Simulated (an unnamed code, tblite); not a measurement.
SrHfN₂: GFN1-xTB, run from Python

These are simulated results from tblite 0.8.0, not measurements. The cell was built from a prototype and was relaxed with r2SCAN in plane waves (unnamed code). It may be hypothetical. All runs are without spin polarisation.

The symmetry is P3m1 (No. 156, trigonal); a = 3.683 Å, c = 6.212 Å in the conventional setting, 18.24 Å³ an atom. Sr is surrounded by 4 N at 2.37–2.74 Å; Hf is surrounded by 4 N at 1.91–2.19 Å; N is surrounded by 3 Hf at 2.19 Å and 1 Sr at 2.74 Å; N is surrounded by 1 Hf at 1.91 Å and 3 Sr at 2.37 Å.

tblite solves periodic systems at the zone centre alone, so the script builds a cluster of 3×3×2 conventional cells (72 atoms), which folds in a coarse mesh of k points.

Input script:

```python
import json
from ase import Atoms
from ase.build import make_supercell
from ase.units import Bohr, GPa, Hartree
from tblite.interface import Calculator

atoms = Atoms(['Sr', 'Hf', 'N', 'N'],
              cell=[[3.682645, 0.0, 0.0], [-1.841322, 3.189264, 0.0], [-0.0, 0.0, 6.211774]],
              scaled_positions=[[0.333333, 0.666667, -0.012173], [0.666667, 0.333333, 0.513033], [0.333333, 0.666667, 0.42932], [0.666667, 0.333333, 0.81982]],
              pbc=True)
cluster = make_supercell(atoms, [[3, 0, 0], [0, 3, 0], [0, 0, 2]])
calc = Calculator('GFN1-xTB', cluster.numbers, cluster.positions / Bohr, lattice=cluster.cell[:] / Bohr, periodic=cluster.pbc)
calc.set('temperature', 0.02 / Hartree)
calc.set('max-iter', 150)
res = calc.singlepoint()
levels = res.get('orbital-energies') * Hartree
nv = round(res.get('orbital-occupations').sum() / 2)
cells = len(cluster) // len(atoms)
out = {'energy_per_cell': res.get('energy') * Hartree / cells, 'homo': levels[nv - 1], 'lumo': levels[nv],
       'stress': (-res.get('virial') * Hartree / cluster.get_volume() / GPa).tolist(), 'charges': res.get('charges')[:len(atoms)].tolist(), 'electrons': 2 * nv / cells}
json.dump(out, open('results.json', 'w'))
for key, value in out.items():
    print(key, value)
```

Command: `python run.py`.

What it printed:

```
------------------------------------------------------------
  cycle        total energy    energy error   density error
------------------------------------------------------------
      1      33.79861665324   3.3483668E+01   1.5887007E+00
      2      27635.90217236   2.7602104E+04   4.7296371E+00
      3      11602.94956153  -1.6032953E+04   2.5966592E+00
      4      16867.58304044   5.2646335E+03   2.7987656E+00
      5      11152.44568105  -5.7151374E+03   2.4150227E+00
      6      10143.51598484  -1.0089297E+03   2.2344604E+00
      7      4270.271856929  -5.8732441E+03   1.4877090E+00
      8      1624.169457487  -2.6461024E+03   1.1239748E+00
      9      2313.110826304   6.8894137E+02   1.1945516E+00
     10      2058.818328516  -2.5429250E+02   1.1573087E+00
     11      2123.832370720   6.5014042E+01   1.1393519E+00
     12      797.5005596486  -1.3263318E+03   8.1489483E-01
     13      859.7725874383   6.2272028E+01   8.2204541E-01
     14      1284.321179291   4.2454859E+02   9.3406977E-01
     15      1345.975729106   6.1654550E+01   8.7197794E-01
     16      2146.621524351   8.0064580E+02   1.0631784E+00
     17      1952.989265981  -1.9363226E+02   1.0156123E+00
     18      1933.098971895  -1.9890294E+01   1.0106967E+00
     19      1115.416620951  -8.1768235E+02   8.0012174E-01
     20      446.9133490690  -6.6850327E+02   5.8100721E-01
     21     -135.9182682297  -5.8283162E+02   2.8406716E-01
     22     -13.73457335179   1.2218369E+02   2.8070566E-01
     23     -57.43599512654  -4.3701422E+01   2.2741867E-01
     24     -137.8194617959  -8.0383467E+01   1.9338418E-01
     25      79.82318329101   2.1764265E+02   3.2532003E-01
     26     -96.55427896147  -1.7637746E+02   2.1791245E-01
     27     -11.26522917519   8.5289050E+01   2.5979461E-01
     28     -149.8366130225  -1.3857138E+02   1.1795115E-01
     29     -104.3043350374   4.5532278E+01   1.7559898E-01
     30     -131.1996611380  -2.6895326E+01   1.3380041E-01
     31     -49.96798068871   8.1231680E+01   2.0364065E-01
     32     -76.10323561562  -2.6135255E+01   1.7402385E-01
     33     -135.0579259696  -5.8954690E+01   8.0652964E-02
     34     -132.7918302325   2.2660957E+00   8.3105663E-02
     35     -146.6415555542  -1.3849725E+01   3.8727911E-02
     36     -148.4354759725  -1.7939204E+00   2.7310201E-02
     37     -149.4149487543  -9.7947278E-01   1.8378630E-02
     38     -149.1671361991   2.4781256E-01   2.1781235E-02
     39     -148.0331262406   1.1340100E+00   2.9262819E-02
     40     -148.9756456845  -9.4251944E-01   2.2074234E-02
     41     -148.2787841026   6.9686158E-01   2.8170427E-02
     42     -149.6981269405  -1.4193428E+00   1.4596237E-02
     43     -150.1376215098  -4.3949457E-01   5.7189576E-03
     44     -150.1306915543   6.9299555E-03   6.5147274E-03
     45     -150.2002623003  -6.9570746E-02   2.1331188E-03
     46     -150.2025618494  -2.2995491E-03   1.2682468E-03
     47     -150.2028357852  -2.7393582E-04   9.6847631E-04
     48     -150.2007839513   2.0518339E-03   1.1163355E-03
     49     -150.2024969481  -1.7129968E-03   5.2329729E-04
     50     -150.2016094963   8.8745182E-04   7.4276341E-04
     51     -150.2017952745  -1.8577816E-04   6.7657827E-04
     52     -150.2023551978  -5.5992330E-04   4.8706247E-04
     53     -150.2027025291  -3.4733136E-04   3.1149002E-04
     54     -150.2029142354  -2.1170625E-04   1.2795016E-04
     55     -150.2029052999   8.9355127E-06   1.4214694E-04
     56     -150.2029534230  -4.8123108E-05   2.8407367E-05
     57     -150.2029543937  -9.7071634E-07   1.9390951E-05
------------------------------------------------------------

energy_per_cell -227.0683652226135
homo 86.68645491645279
lumo 88.29284360560177
stress [[-21.15838057282884, -0.028186599596142906, 0.0041399681980893565], [-0.028186599596142305, -21.190917775415844, -0.0023905123935513382], [0.004139968198089074, -0.0023905123935512875, -21.51486610519635]]
charges [1.2172705318616204, 1.160577726021165, -1.202445027155031, -1.1812072617801306]
electrons 16.0
```

The cycle table is in hartree for the whole cluster, and the lines after it are in eV (the energy for one cell). The printed stress is in GPa and positive in compression, and the pressure is its mean diagonal.

GFN1-xTB gives a gap of 1.61 eV. On the same cell, plane-wave PBE (unnamed code, 12×12×4 k points and the special points) gives a gap of 1.57 eV and r2SCAN a gap of 1.91 eV; on shared hosts these took about 19 and 39 core-seconds on the 4-atom cell. Spin-orbit coupling, left out in all these runs, can cut or reorder the gap by tenths of an eV, up to about 1 eV with Pb or Bi. xTB was fitted to molecules, so gaps, charges and pressures of solids can be far off, and the gap also depends on the size of the cluster.

The same script was run on cells scaled at fixed shape and fractional coordinates:

```
volume (Å³/atom)  energy (meV/atom)  pressure (GPa, positive in compression)  gap (eV)
           16.05             -272.9                                   -17.78      2.18
           17.14             -142.3                                   -20.20      1.87
           18.24                0.0                                   -21.29      1.61
           19.33              147.0                                   -21.64      1.37
           20.43              294.7                                   -21.56      1.16
```

The minimum lies beyond the smallest of these volumes.

xTB was fitted mostly to molecules, and a small cluster samples few k points, so gaps, pressures and kinks along a curve can be far from a solid's.

Spin-orbit coupling is left out, which matters wherever the heavy atoms make up the band edges.
